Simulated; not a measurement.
# Band table of NbN (rocksalt type)

```
Nb N
1.0
     0.00000    1.80726    1.80726
     1.80726    0.00000    1.80726
     1.80726    1.80726    0.00000
Nb N
1 1
Cartesian
  0.0000 0.0000 0.0000
  1.8073 1.8073 1.8073
```

The cell comes from a relaxation on PAW files under the same functional, begun from a prototype that needn't be the stable phase.

Level of theory: DFT with r²SCAN, scalar-relativistic, in the program; a Γ-centred 17×17×17 k mesh, Fermi–Dirac smearing of 0.08 eV, no spin polarisation. LAPW: all electrons, basis error target 1 meV/atom.

This run: volume at 0.55 of the series' base cell.

Path points, in fractions of the reciprocal vectors: Γ (0.000, 0.000, 0.000), X (0.500, 0.000, 0.500), U (0.625, 0.250, 0.625), K (0.375, 0.375, 0.750), L (0.500, 0.500, 0.500), W (0.500, 0.250, 0.750). The distance column jumps between branches of the path. Levels in eV from the Fermi level; bands 15 to 23, counted from the lowest band of the run. The gap is zero, the pressure 679.6 GPa.

```
# k(1/Å) point b15 b16 b17 b18 b19 b20 b21 b22 b23
0.000 Γ -20.65 -5.20 -5.20 -5.20 -4.08 -4.08 -4.08 0.18 0.18
0.217 - -20.23 -6.92 -5.75 -5.75 -4.50 -3.07 -3.07 0.30 2.04
0.435 - -19.28 -9.48 -6.21 -6.21 -5.52 -1.25 -1.25 0.65 4.99
0.652 - -18.69 -10.97 -6.74 -6.27 -6.27 0.92 0.92 1.19 7.45
0.869 - -19.39 -10.42 -7.91 -5.99 -5.99 1.90 3.20 3.20 9.24
1.086 - -20.82 -8.90 -8.50 -5.46 -5.46 2.69 5.23 5.23 10.68
1.304 - -22.15 -9.63 -6.22 -4.84 -4.84 3.44 6.58 6.58 11.93
1.521 - -23.03 -10.08 -4.32 -4.32 -4.32 4.00 7.10 7.10 12.91
1.738 X -23.34 -10.23 -4.11 -4.11 -3.56 4.22 7.18 7.18 13.27
1.815 - -23.28 -10.19 -4.24 -4.12 -3.59 4.38 7.13 7.14 13.26
1.892 - -23.13 -10.08 -4.60 -4.16 -3.68 4.84 6.99 7.01 13.24
1.969 - -22.90 -9.91 -5.12 -4.21 -3.84 5.54 6.76 6.80 13.18
2.046 - -22.59 -9.70 -5.75 -4.25 -4.05 6.40 6.47 6.52 13.08
2.122 - -22.22 -9.50 -6.42 -4.31 -4.22 6.13 6.17 7.37 12.93
2.199 - -21.81 -9.34 -7.10 -4.61 -4.08 5.75 5.76 8.41 12.71
2.276 - -21.37 -9.27 -7.78 -4.94 -3.78 5.30 5.34 9.50 12.42
2.353 U -20.91 -9.33 -8.43 -5.28 -3.30 4.81 4.91 10.59 12.07
3.417 K -20.91 -9.33 -8.43 -5.28 -3.30 4.81 4.91 10.59 12.07
3.648 - -19.47 -10.11 -10.08 -6.34 -0.88 3.17 3.54 10.70 13.68
3.878 - -18.03 -11.23 -11.21 -7.27 1.49 2.14 2.21 9.14 15.58
4.109 - -16.91 -12.07 -11.67 -7.89 -0.10 0.79 4.30 7.61 12.95
4.339 - -16.81 -11.81 -11.35 -8.07 -1.48 -0.45 3.33 5.85 12.46
4.570 - -17.76 -10.35 -10.29 -7.76 -2.60 -1.55 0.86 4.07 8.91
4.800 - -19.06 -8.58 -8.41 -7.00 -3.42 -2.53 -1.46 2.40 5.22
5.031 - -20.18 -6.51 -6.45 -5.96 -3.92 -3.44 -3.14 0.90 1.91
5.261 Γ -20.65 -5.20 -5.20 -5.20 -4.08 -4.08 -4.08 0.18 0.18
5.449 - -20.33 -6.04 -6.00 -6.00 -3.76 -3.76 -3.48 1.07 1.07
5.638 - -19.51 -7.43 -7.43 -7.38 -3.11 -3.11 -2.70 3.05 3.05
5.826 - -18.46 -8.87 -8.87 -8.76 -2.14 -2.14 -1.92 5.47 5.47
6.014 - -17.38 -10.14 -10.14 -10.06 -0.96 -0.88 -0.88 8.06 8.06
6.202 - -16.40 -11.22 -11.16 -11.16 0.31 0.61 0.61 10.64 10.64
6.390 - -15.54 -12.25 -11.91 -11.91 1.94 2.16 2.16 10.85 13.00
6.578 - -14.76 -13.14 -12.36 -12.36 3.46 3.46 3.82 8.82 14.80
6.767 L -14.15 -13.80 -12.51 -12.51 4.01 4.01 5.21 7.34 15.60
6.920 - -15.00 -13.59 -12.38 -11.62 3.35 3.95 5.05 8.11 15.39
7.074 - -16.24 -13.10 -11.88 -10.25 2.18 3.51 4.90 9.61 14.96
7.228 - -17.38 -12.62 -10.91 -8.95 1.11 2.62 5.11 11.11 14.35
7.381 - -18.34 -12.17 -9.64 -7.89 0.35 1.63 5.52 11.93 13.57
7.535 - -19.09 -11.73 -8.38 -7.19 -0.04 0.81 6.04 11.76 12.75
7.688 - -19.62 -11.31 -7.40 -6.84 -0.08 0.29 6.60 11.29 11.99
7.842 - -19.93 -10.99 -6.86 -6.72 0.03 0.11 7.05 10.92 11.45
7.996 W -20.03 -10.87 -6.70 -6.70 0.09 0.09 7.23 10.78 11.25
8.104 - -20.20 -10.62 -7.33 -6.10 -0.90 1.19 7.23 10.25 11.67
8.213 - -20.65 -9.93 -7.95 -5.52 -1.77 2.35 7.22 9.44 12.17
8.322 - -21.25 -8.92 -8.55 -4.99 -2.51 3.52 7.21 8.51 12.58
8.430 - -21.89 -9.10 -7.73 -4.51 -3.10 4.65 7.20 7.47 12.89
8.539 - -22.47 -9.57 -6.49 -4.11 -3.55 5.66 6.38 7.20 13.09
8.648 - -22.94 -9.93 -5.33 -3.86 -3.81 5.34 6.47 7.19 13.20
8.756 - -23.23 -10.15 -4.45 -4.05 -3.62 4.53 7.00 7.18 13.26
8.865 X -23.34 -10.23 -4.11 -4.11 -3.56 4.22 7.18 7.18 13.27
```

Timing: the run behind this (2 atoms in its input) took 50 s on one thread of Arm Neoverse V1, with a peak memory of 0.59 GiB. Command: `dft run input.yaml --threads 1 --pin off --max-ram 2048MiB --backend cpu --events-out ev --progress --plain --runs-dir out`. The host was shared, and the program was a development build.
